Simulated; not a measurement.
# What a trial cell of ScBe3 relaxes into

Method: DFT r2SCAN, scalar-relativistic, plane waves, PAW. Cutoff 500 eV, Γ-centred k mesh, Gaussian smearing, no spin polarisation in the final step.

The start puts ScBe3 on the A15 structure type (Pm-3n, No. 223), with Sc in place of Si, Be in place of Cr, at a guessed volume.

```xyz
8
Lattice="4.4340 0.0000 0.0000 0.0000 4.4340 0.0000 0.0000 0.0000 4.4340" Properties=species:S:1:pos:R:3 pbc="T T T"
Sc    0.0000    0.0000    0.0000
Sc    2.2170    2.2170    2.2170
Be    0.0000    2.2170    1.1085
Be    0.0000    2.2170    3.3255
Be    1.1085    0.0000    2.2170
Be    3.3255    0.0000    2.2170
Be    2.2170    3.3255    0.0000
Be    2.2170    1.1085    0.0000
```

Cell and atoms relax at zero pressure; the relaxation can't lower the symmetry of the start. After a coarse first stage the cell is made exact in the group found at 0.06 Å.

(1) Which crystal results?

(2) What are its volume, density and gap?

## Answers

(1) It keeps Pm-3n (No. 223). The result has the A15 structure. Conventional cell: a = 4.691 Å. Sc has 12 Be at 2.62 Å; around Be lie 2 Be at 2.35 Å, 4 Sc at 2.62 Å and 8 Be at 2.87 Å.

Space group Pm-3n (No. 223). a = 4.691 Å, b = 4.691 Å, c = 4.691 Å, α = 90.00°, β = 90.00°, γ = 90.00°
| atom | site | symmetry | x | y | z |
| --- | --- | --- | --- | --- | --- |
| Sc | 2a | m-3. | 0.0000 | 0.0000 | 0.0000 |
| Be | 6c | -4m.2 | 0.0000 | 0.5000 | 0.2500 |

(2) The volume per atom is 12.90 Å³, the density is 2.32 g/cm³ and the gap on the 8×8×8 mesh is 0 eV (a metal).

The final run used a 8×8×8 mesh on its 8-atom cell and 0.10 eV smearing. A structure relaxed within its symmetry needn't be a true minimum. The steps took of the order of 90 core-seconds in all.

Cost: 3 runs of about 1.5 core-minutes in all, on Arm Neoverse V1 (shared hosts).